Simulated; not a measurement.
# B6O: what a guessed cell relaxes into, part 3 of 3

Aim: relax a trial structure of B6O and see where it ends.

DFT PBE, scalar-relativistic, plane waves, PAW.

## (6) Full relaxation

The end of the coarse run is made exact in the group found at a tolerance of 0.06 Å and reduced to its primitive cell.

Contents of input.yaml:

```yaml
crystal:
  lattice:
    - [-3.1251685266, 3.1251685266, 1.9751180587]
    - [3.1251685266, -3.1251685266, 1.9751180587]
    - [3.1251685266, 3.1251685266, -1.9751180587]
  atoms:
    - { symbol: B, position: [0.5, 0.0, 0.5] }
    - { symbol: B, position: [0.0, 0.5, 0.5] }
    - { symbol: B, position: [0.0, 0.2477929087, 0.2477929087] }
    - { symbol: B, position: [0.0, 0.7522070913, 0.7522070913] }
    - { symbol: B, position: [0.7522070913, 0.0, 0.7522070913] }
    - { symbol: B, position: [0.2477929087, 0.0, 0.2477929087] }
    - { symbol: O, position: [0.0, 0.0, 0.0] }
basis:
  ecutwfc: 420
kpoints:
  mp_grid: { grid: [12, 12, 12] }
hamiltonian:
  xc: pbe
scf:
  occupations: { method: gaussian, width: 0.1 }
output:
  forces: true
  stress: true
  eigenvalues: true
relax:
  adjacent_minimum: "off"
  f_tol: 0.01
  max_steps: 80
  cell: { stress_tol: 0.05 }
```

Launch:

```console
dft run input.yaml --threads 1 --pin off --max-ram 2048MiB --backend cpu --events-out ev --progress --plain --runs-dir out
```

Log:

```text
Warning: RAYON_NUM_THREADS=1 ignored (pool sized by the plan → 1); use --threads N
Engine: dft, aarch64-unknown-linux-gnu
Pseudopotentials: kind: paw
Pseudopotential: B, paw, valence charge 3, recommended cutoff 420 eV (normal), B.paw
Pseudopotential: O, paw, valence charge 6, recommended cutoff 420 eV (normal), O.paw
Functional definition: PBE
  parameter kappa = 0.804
  parameter beta = 0.06672455060314922
  exchange = pbe_x(kappa = kappa, mu = beta*pi^2/3)
  correlation = pbe_c(beta = beta)
Crystal: 7 atoms, lattice volume = 77.161 Å³
Basis set: ecut = 420 eV, 1511 PW (Γ), exchange–correlation on 72×72×72 points (8 copies of the dense FFT grid, shifted against one another)
Bands: 19, of which v1, the nominal top of the filled ones, is band 12 counted from 1 (11 counted from 0)
Symmetry: 16 space group operations
Space group: I4/mmm (ITA 139), of the structure as read, at distance tolerance 4.3e-5 Å
k-points: 163 of 1728
Non-local potential: B, projectors of the file, l = 0: 2, l = 1: 2, l = 2: 1
Non-local potential: O, projectors of the file, l = 0: 2, l = 1: 2, l = 2: 1
PAW form: soft (Blöchl's): semilocal exchange-correlation on the pseudo side does not see the compensation charge
PAW one-centre angular grid: B, 110 points (default); XC on 64 Gauss nodes
PAW one-centre angular grid: O, 110 points (default); XC on 64 Gauss nodes
Initial density: superposition of atomic densities (neutral atoms: chi_scale 0, normalization atom), corrected by the library's trained network
Initial wavefunctions: pseudopotential atomic-orbital guess
Functional: x = pbe(κ = 0.804, μ = 0.2195149727645171), c = pbe(β = 0.06672455060314922)
SCF iter   1: F=—  HF=-1489.857861 eV  |F-HF|=—  |Δ(HF+E_count)|=         —  Δρ=1.26e-2  dr2=9.85e-2  ethr=1.77e-3  ⟨swp⟩=6.3  Hψ=16460  notcnv=0
preconditioner: auto → LDOS  [metal: Δε(μ)=0.007 eV  Ē_g=9.363 eV  σ=0.100 eV  W_gap=0.04  n_scr=16 (ndim 8)  ℏωp=19.8 eV  f_vac=0.018  D(μ)=1.87/eV (n_scr^D=16)  β→1.0]
SCF iter   2: F=—  HF=-1489.840509 eV  |F-HF|=—  |Δ(HF+E_count)|=   1.74e-2  Δρ=2.38e-3  dr2=2.45e-3  ethr=4.10e-4  ⟨swp⟩=2.3  Hψ=6887  notcnv=0  defer=244
SCF iter   3: F=—  HF=-1489.840727 eV  |F-HF|=—  |Δ(HF+E_count)|=   2.18e-4  Δρ=5.67e-4  dr2=2.22e-4  ethr=1.02e-5  ⟨swp⟩=2.0  Hψ=4687  notcnv=0  defer=244
SCF iter   4: F=—  HF=-1489.840728 eV  |F-HF|=—  |Δ(HF+E_count)|=   5.56e-7  Δρ=1.01e-4  dr2=8.84e-6  ethr=9.25e-7  ⟨swp⟩=2.0  Hψ=4591  notcnv=0  defer=244
SCF iter   5: F=—  HF=-1489.840746 eV  |F-HF|=—  |Δ(HF+E_count)|=   1.87e-5  Δρ=2.14e-5  dr2=5.91e-7  ethr=3.68e-8  ⟨swp⟩=2.3  Hψ=4520  notcnv=0  defer=244
SCF iter   6: F=-1489.840747 eV  HF=-1489.840747 eV  |F-HF|=4.89e-9  |Δ(HF+E_count)|=   2.36e-7  Δρ=6.38e-6  dr2=3.54e-8  ethr=4.17e-10  ⟨swp⟩=9.7  Hψ=15255  notcnv=0
SCF 1 converged in 6 iterations: F = -1489.840747 eV  dr2 = 3.54e-8
relax step   1: F+E_penalty+E_count = -1489.84074657 eV  Δ(F+E_penalty+E_count) = +0.000e0 eV  max|allowed force component| = 9.692e-2 eV/Å  Δτ_max = 0.0000 Å  P = -0.415 GPa  Ω = 77.161 Å³  (6 SCF iters, dr2 threshold 1.00e-7 eV, accepted)
Crystal: 7 atoms, lattice volume = 77.006 Å³
Initial density: handed on by an earlier stage of this run
Initial wavefunctions: those handed on with the density
iter 1 solved again at ethr=4.24e-7 eV; its pass at ethr=3.10e-3 eV (dr2=1.02e-4 eV) is discarded
SCF iter   1: F=—  HF=-1489.841724 eV  |F-HF|=—  |Δ(HF+E_count)|=         —  Δρ=2.91e-4  dr2=9.64e-5  ethr=4.24e-7  ⟨swp⟩=2.4  Hψ=17309  notcnv=0
preconditioner: auto → Kerker (q_TF=auto, 2.246 Å⁻¹)  [metal: Δε(μ)=0.018 eV  Ē_g=9.429 eV  σ=0.100 eV  W_gap=0.10  n_scr=16 (ndim 8)  ℏωp=19.8 eV  f_vac=0.010  D(μ)=1.87/eV (n_scr^D=16)]
SCF iter   2: F=—  HF=-1489.841718 eV  |F-HF|=—  |Δ(HF+E_count)|=   5.99e-6  Δρ=1.77e-4  dr2=3.80e-5  ethr=4.02e-7  ⟨swp⟩=1.0  Hψ=3097  notcnv=0
SCF iter   3: F=—  HF=-1489.841705 eV  |F-HF|=—  |Δ(HF+E_count)|=   1.26e-5  Δρ=8.28e-5  dr2=6.46e-6  ethr=1.58e-7  ⟨swp⟩=2.5  Hψ=5020  notcnv=0
SCF iter   4: F=—  HF=-1489.841704 eV  |F-HF|=—  |Δ(HF+E_count)|=   1.14e-6  Δρ=2.79e-5  dr2=9.80e-7  ethr=2.69e-8  ⟨swp⟩=2.6  Hψ=5049  notcnv=0
SCF iter   5: F=-1489.841705 eV  HF=-1489.841705 eV  |F-HF|=1.32e-7  |Δ(HF+E_count)|=   5.26e-7  Δρ=8.60e-6  dr2=9.31e-8  ethr=2.75e-9  ⟨swp⟩=5.1  Hψ=13803  notcnv=0
SCF 2 converged in 5 iterations: F = -1489.841705 eV  dr2 = 9.31e-8
relax step   2: F+E_penalty+E_count = -1489.84170468 eV  Δ(F+E_penalty+E_count) = -9.581e-4 eV  max|allowed force component| = 7.186e-2 eV/Å  Δτ_max = 0.0011 Å  P = -0.265 GPa  Ω = 77.006 Å³  energy of the carried Pulay correction = +3.088e-4 eV  (5 SCF iters, dr2 threshold 6.61e-7 eV, accepted)
Crystal: 7 atoms, lattice volume = 76.761 Å³
iter 1 solved again at ethr=1.73e-6 eV; its pass at ethr=3.10e-3 eV (dr2=4.15e-4 eV) is discarded
SCF iter   1: F=—  HF=-1489.842938 eV  |F-HF|=—  |Δ(HF+E_count)|=         —  Δρ=7.18e-4  dr2=3.85e-4  ethr=1.73e-6  ⟨swp⟩=2.1  Hψ=16805  notcnv=0
preconditioner: auto → Kerker (q_TF=auto, 2.248 Å⁻¹)  [metal: Δε(μ)=0.008 eV  Ē_g=9.461 eV  σ=0.100 eV  W_gap=0.04  n_scr=16 (ndim 8)  ℏωp=19.9 eV  f_vac=0.009  D(μ)=1.86/eV (n_scr^D=16)]
SCF iter   2: F=—  HF=-1489.842846 eV  |F-HF|=—  |Δ(HF+E_count)|=   9.25e-5  Δρ=3.90e-4  dr2=1.36e-4  ethr=1.61e-6  ⟨swp⟩=1.0  Hψ=3111  notcnv=0
SCF iter   3: F=—  HF=-1489.842813 eV  |F-HF|=—  |Δ(HF+E_count)|=   3.27e-5  Δρ=9.99e-5  dr2=1.74e-5  ethr=5.68e-7  ⟨swp⟩=2.3  Hψ=5092  notcnv=0
SCF iter   4: F=—  HF=-1489.842811 eV  |F-HF|=—  |Δ(HF+E_count)|=   1.81e-6  Δρ=7.97e-5  dr2=4.53e-6  ethr=7.24e-8  ⟨swp⟩=2.2  Hψ=4957  notcnv=0
SCF iter   5: F=—  HF=-1489.842812 eV  |F-HF|=—  |Δ(HF+E_count)|=   1.34e-7  Δρ=2.86e-5  dr2=8.80e-7  ethr=1.89e-8  ⟨swp⟩=2.0  Hψ=4559  notcnv=0
SCF iter   6: F=-1489.842813 eV  HF=-1489.842812 eV  |F-HF|=1.21e-7  |Δ(HF+E_count)|=   8.96e-7  Δρ=6.71e-6  dr2=4.50e-8  ethr=1.34e-9  ⟨swp⟩=5.8  Hψ=14134  notcnv=0
SCF 3 converged in 6 iterations: F = -1489.842813 eV  dr2 = 4.50e-8
relax step   3: F+E_penalty+E_count = -1489.84281257 eV  Δ(F+E_penalty+E_count) = -1.108e-3 eV  max|allowed force component| = 6.659e-3 eV/Å  Δτ_max = 0.0029 Å  P = -0.040 GPa  Ω = 76.761 Å³  energy of the carried Pulay correction = +7.966e-4 eV  (6 SCF iters, dr2 threshold 3.23e-7 eV, accepted)
Crystal: 7 atoms, lattice volume = 76.752 Å³
iter 1 solved again at ethr=1.16e-7 eV; its pass at ethr=3.10e-3 eV (dr2=2.77e-5 eV) is discarded
SCF iter   1: F=—  HF=-1489.842839 eV  |F-HF|=—  |Δ(HF+E_count)|=         —  Δρ=1.43e-4  dr2=2.76e-5  ethr=1.16e-7  ⟨swp⟩=2.8  Hψ=18375  notcnv=0
preconditioner: auto → LDOS  [metal: Δε(μ)=0.007 eV  Ē_g=9.464 eV  σ=0.100 eV  W_gap=0.04  n_scr=16 (ndim 8)  ℏωp=19.9 eV  f_vac=0.010  D(μ)=1.86/eV (n_scr^D=16)  β→1.0]
SCF iter   2: F=—  HF=-1489.842847 eV  |F-HF|=—  |Δ(HF+E_count)|=   8.67e-6  Δρ=5.34e-5  dr2=3.07e-6  ethr=1.15e-7  ⟨swp⟩=2.0  Hψ=4159  notcnv=0
SCF iter   3: F=—  HF=-1489.842846 eV  |F-HF|=—  |Δ(HF+E_count)|=   1.77e-6  Δρ=6.29e-6  dr2=4.94e-8  ethr=1.28e-8  ⟨swp⟩=2.0  Hψ=4157  notcnv=0
SCF iter   4: F=-1489.842846 eV  HF=-1489.842846 eV  |F-HF|=4.89e-11  |Δ(HF+E_count)|=   2.43e-9  Δρ=1.03e-6  dr2=7.06e-10  ethr=6.12e-11  ⟨swp⟩=5.9  Hψ=13821  notcnv=0
SCF 4 converged in 4 iterations: F = -1489.842846 eV  dr2 = 7.06e-10
relax step   4: F+E_penalty+E_count = -1489.84284565 eV  Δ(F+E_penalty+E_count) = -3.308e-5 eV  max|allowed force component| = 4.821e-4 eV/Å  Δτ_max = 0.0002 Å  P = +0.005 GPa  Ω = 76.752 Å³  energy of the carried Pulay correction = +8.129e-4 eV  (4 SCF iters, dr2 threshold 1.47e-8 eV, accepted)
Initial wavefunctions: pseudopotential atomic-orbital guess (no wavefunctions were taken with the density)
iter 1 solved again at ethr=4.31e-8 eV; its pass at ethr=3.10e-3 eV (dr2=1.03e-5 eV) is discarded
SCF iter   1: F=—  HF=-1489.842021 eV  |F-HF|=—  |Δ(HF+E_count)|=         —  Δρ=2.55e-5  dr2=6.66e-8  ethr=4.31e-8  ⟨swp⟩=3.7  Hψ=25005  notcnv=0
preconditioner: auto → LDOS  [metal: Δε(μ)=0.007 eV  Ē_g=9.464 eV  σ=0.100 eV  W_gap=0.04  n_scr=16 (ndim 8)  ℏωp=19.9 eV  f_vac=0.010  D(μ)=1.87/eV (n_scr^D=16)  β→1.0]
SCF iter   2: F=—  HF=-1489.842035 eV  |F-HF|=—  |Δ(HF+E_count)|=   1.40e-5  Δρ=5.88e-6  dr2=1.40e-8  ethr=2.78e-10  ⟨swp⟩=2.0  Hψ=5075  notcnv=0
SCF iter   3: F=—  HF=-1489.842035 eV  |F-HF|=—  |Δ(HF+E_count)|=   3.98e-9  Δρ=4.99e-7  dr2=1.36e-10  ethr=5.83e-11  ⟨swp⟩=2.1  Hψ=4509  notcnv=0
SCF iter   4: F=-1489.842035 eV  HF=-1489.842035 eV  |F-HF|=7.05e-12  |Δ(HF+E_count)|=  6.30e-11  Δρ=1.43e-7  dr2=1.27e-11  ethr=1.00e-12  ⟨swp⟩=6.3  Hψ=13339  notcnv=0
SCF 5 converged in 4 iterations: F = -1489.842035 eV  dr2 = 1.27e-11
relax step   5: F+E_penalty+E_count = -1489.84203472 eV  Δ(F+E_penalty+E_count) = +8.109e-4 eV  max|allowed force component| = 5.667e-4 eV/Å  Δτ_max = 0.0000 Å  P = -0.012 GPa  Ω = 76.752 Å³  stress off target by 3.53e-2 GPa  SCF on the basis re-selected at this cell (its energy is not comparable with the rows above)  (4 SCF iters)
basis re-selected at this cell: Δ(F+E_penalty+E_count) = +8.109e-4 eV, ΔP = -0.017 GPa vs the last step (what re-selecting the basis moved, of the pressure what is left beyond the Pulay correction that the steps carried, after the strain that the cell walked since its last selection, with what the two solves' SCF thresholds leave and, on support functions, any second-order correction that the steps lacked; it is no measure of the basis error at this ecutwfc). This SCF's stress stands 3.53e-2 GPa from its target on what of the cell is left free (relax.cell.stress_tol is 5.00e-2 GPa) and its largest allowed force component is 5.67e-4 eV/Å (relax.f_tol is 1.00e-2 eV/Å): within both
SCF converged after 4 iterations
Free energy (F): -1489.842035 eV
Harris-Foulkes:  -1489.842035 eV  (|F-HF|=7.05e-12)
Internal energy: -1489.832709 eV  (E = F + TS)
E sigma→0 (E₀):  -1489.837372 eV
Entropy (-TS):   -0.009325 eV (-1.332 meV/atom)
Fermi energy:    5.921180 eV
--- Per-component energies (eV) ---
  E_band       = -67.554508
  E_kinetic    = 443.296569
  E_local      = -816.619629  (includes V_loc(G=0)·N_el)
  E_nonlocal   = 123.922335
  E_hartree    = 271.203938
  E_xc         = -255.812024
  E_vxc        = -308.808145  (∫ρ·V_xc dr)
  E_paw        = -629.404921  (= ΣΔE_a)
  E_vpaw       = -51.755859  (= ΣTr[D̂ρ^β])
  E_aug_tail   = 0.002436  (compensation charges beyond the density's cutoff)
  E_ewald      = -626.421412
  E_smearing   = -0.009325  (= −TS)
  E_closure    = 0.000000  (closes the sum)
  Σ components = -1489.842035   (vs F -1489.842035, Δ=0.00e0)
--- Forces (eV/Å), atoms counted from 1 ---
  atom   1  B     -0.00000000     0.00000000     0.00000000
  atom   2  B      0.00000000     0.00000000     0.00000000
  atom   3  B     -0.00056672     0.00000000     0.00000000
  atom   4  B      0.00056672     0.00000000     0.00000000
  atom   5  B      0.00000000     0.00056672    -0.00000000
  atom   6  B      0.00000000    -0.00056672     0.00000000
  atom   7  O     -0.00000000     0.00000000    -0.00000000
  max |Σ_I F_I| component: 1.26e-29 eV/Å
--- Stress (GPa, compression-positive) ---
       -0.035341       0.000000       0.000000
        0.000000      -0.035341      -0.000000
       -0.000000       0.000000       0.034225
  P = ⅓ Tr σ = -0.0122 GPa (-0.122 kbar)
--- Band table (eV; the first three rows and the last of 163) ---
  k-point 0: bands = ["-20.0706", "-7.6715", "-7.6715", "-6.5602", "-3.1423", "-0.9117", "-0.9117", "0.7124", "1.2624", "1.6307", "4.2529", "5.5677", "5.5677", "5.8128", "5.8128", "7.9937", "9.1529", "10.4267", "10.4267"]
  k-point 1: bands = ["-20.0700", "-7.7163", "-7.6701", "-6.4952", "-3.1468", "-1.0445", "-0.9193", "0.6885", "1.2504", "1.7372", "4.3492", "5.6112", "5.6343", "5.8657", "5.9126", "8.0342", "9.1030", "10.2409", "10.2966"]
  k-point 2: bands = ["-20.0684", "-7.8219", "-7.6661", "-6.3311", "-3.1596", "-1.3711", "-0.9400", "0.6253", "1.2187", "2.0057", "4.5659", "5.7809", "5.8245", "6.0195", "6.2005", "8.1551", "8.9558", "9.7736", "9.9695"]
  k-point 162: bands = ["-20.0538", "-7.9047", "-7.9047", "-5.9640", "-3.3994", "-1.5444", "-1.5444", "0.4235", "0.8087", "4.7109", "5.4902", "5.6262", "5.6262", "6.7265", "6.7265", "8.3498", "9.6765", "10.0571", "10.1968"]
--- Relaxed structure (4 steps of the walk, 4 accepted, 1 SCFs on fresh bases) ---
  F+E_penalty+E_count = -1489.84203472 eV   max|allowed force component| = 5.667e-4 eV/Å   (the final SCF, on the basis selected at the relaxed cell)
  cell:  # Å, volume = 76.7525 Å³
    - [-3.1196046497740406, 3.1196046497740406, 1.9716662579897368]
    - [3.1196046497740406, -3.1196046497740406, 1.9716662579897368]
    - [3.1196046497740406, 3.1196046497740406, -1.9716662579897368]
  atoms:
    - { symbol: B, position: [0.5, -6.195106892734926e-22, 0.5] }
    - { symbol: B, position: [-6.195106892735006e-22, 0.5, 0.5] }
    - { symbol: B, position: [-6.195106892734919e-22, 0.24717605253622196, 0.24717605253622196] }
    - { symbol: B, position: [-6.195106892734824e-22, 0.7528239474637779, 0.7528239474637779] }
    - { symbol: B, position: [0.7528239474637779, -6.195106892734424e-22, 0.7528239474637779] }
    - { symbol: B, position: [0.24717605253622196, -6.195106892734495e-22, 0.24717605253622196] }
    - { symbol: O, position: [-6.19510689273507e-22, -6.195106892735154e-22, -1.2390213785470185e-21] }
```

Wall time 73 s (1 thread of Arm Neoverse V1, shared host); peak memory 0.49 GiB.

Relaxation path:

```csv
step,energy from step 1 (eV/cell),largest force component (eV/Å),pressure (GPa),volume (Å³)
1,0.0000,0.0969,-0.42,77.16
2,-0.0010,0.0719,-0.26,77.01
3,-0.0021,0.0067,-0.04,76.76
4,-0.0021,0.0005,0.00,76.75
5,-0.0013,0.0006,-0.01,76.75
```

Step 1 is the start. Step 5 repeats the geometry before it on a plane-wave basis chosen anew for that cell, so its energy need not be comparable with the rows above.

Lengths and angles in the start's conventional setting:

|  | before | after | change |
| --- | --- | --- | --- |
| a (Å) | 6.250 | 6.239 | -0.2 % |
| b (Å) | 6.250 | 6.239 | -0.2 % |
| c (Å) | 3.950 | 3.943 | -0.2 % |
| volume (Å³/atom) | 11.02 | 10.96 | -0.5 % |
| shortest distance (Å) | 1.549 | 1.542 | -0.4 % |
| space group (0.01 Å) | I4/mmm | I4/mmm | same |

Forces and stress were held to the start's 16 operations: a distortion of lower symmetry was not tested.

## (7) Variant: ecutrho_ratio 6, lower_state_search light

Contents of input.yaml:

```yaml
crystal:
  lattice:
    - [-3.1196046498, 3.1196046498, 1.971666258]
    - [3.1196046498, -3.1196046498, 1.971666258]
    - [3.1196046498, 3.1196046498, -1.971666258]
  atoms:
    - { symbol: B, position: [0.5, 0.0, 0.5] }
    - { symbol: B, position: [0.0, 0.5, 0.5] }
    - { symbol: B, position: [0.0, 0.2471760525, 0.2471760525] }
    - { symbol: B, position: [0.0, 0.7528239475, 0.7528239475] }
    - { symbol: B, position: [0.7528239475, 0.0, 0.7528239475] }
    - { symbol: B, position: [0.2471760525, 0.0, 0.2471760525] }
    - { symbol: O, position: [0.0, 0.0, 0.0] }
basis:
  ecutwfc: 420
  ecutrho_ratio: 6
kpoints:
  mp_grid: { grid: [12, 12, 12] }
hamiltonian:
  xc: pbe
scf:
  occupations: { method: gaussian, width: 0.1 }
  lower_state_search: light
output:
  forces: true
  eigenvalues: true
  stress: true
```

Launch:

```console
dft run input.yaml --threads 1 --pin off --max-ram 2048MiB --backend cpu --events-out ev --progress --plain --runs-dir out
```

Log (excerpt; [...] marks lines left out):

```text
Warning: RAYON_NUM_THREADS=1 ignored (pool sized by the plan → 1); use --threads N
[...]
[... 4 set-up lines as earlier in the session ...]
[...]
Crystal: 7 atoms, lattice volume = 76.752 Å³
[...]
  atom   7  O      0.00000000     0.00000000    -0.00000000
[...]
--- Stress (GPa, compression-positive) ---
       -0.035928       0.000000       0.000000
        0.000000      -0.035928      -0.000000
        0.000000      -0.000000       0.034434
  P = ⅓ Tr σ = -0.0125 GPa (-0.125 kbar)
--- Band table (eV; the first three rows and the last of 163) ---
  k-point 0: bands = ["-20.0706", "-7.6714", "-7.6714", "-6.5602", "-3.1423", "-0.9117", "-0.9117", "0.7124", "1.2624", "1.6308", "4.2529", "5.5677", "5.5677", "5.8128", "5.8128", "7.9938", "9.1530", "10.4268", "10.4268"]
[...]
```

Wall time 13 s (1 thread of Arm Neoverse V1, shared host); peak memory 0.48 GiB.

```
    run     ending  energy change  pressure (GPa)  gap (eV)  force (eV/Å)  cycles  time
 step 6  converged              0             0.0      0.00          0.00       -  73 s
variant  converged   0.0 meV/atom             0.0      0.00          0.00       6  13 s
```

Changing the numerical grids and search for lower states leaves the energy as it was (0.0 meV/atom).

## (8) Summary of results

What follows sums up all 3 parts. Changes of volume or cell count from the first structure of part 1.

| quantity | value |
| --- | --- |
| symmetry at the end (tolerance 0.05 Å) | space group I4/mmm (No. 139) |
| conventional cell | a = 6.239 Å, b = 6.239 Å, c = 3.943 Å, α = 90.00°, β = 90.00°, γ = 90.00° |
| volume | 10.96 Å³/atom |
| energy over the elements (uncorrected; H, N, O, F and Cl as molecules) | +1.52 eV/atom |
| gap on the mesh | none (metal) |

**Reading.** The space group I4/mmm (No. 139) is kept, and the volume per atom grows by 19.0 % from the first guess. With a positive formation energy it can't be a ground state. No finished test with a distortion of lower symmetry is shown, so the end may be a saddle point. A spin-polarised run here lost its starting moments, which speaks against magnetism, though one start doesn't rule it out. Where forces pass 15 eV/Å atoms stand far too close, the PAW spheres overlap strongly and those numbers are rough. Other magnetic orders were not searched.
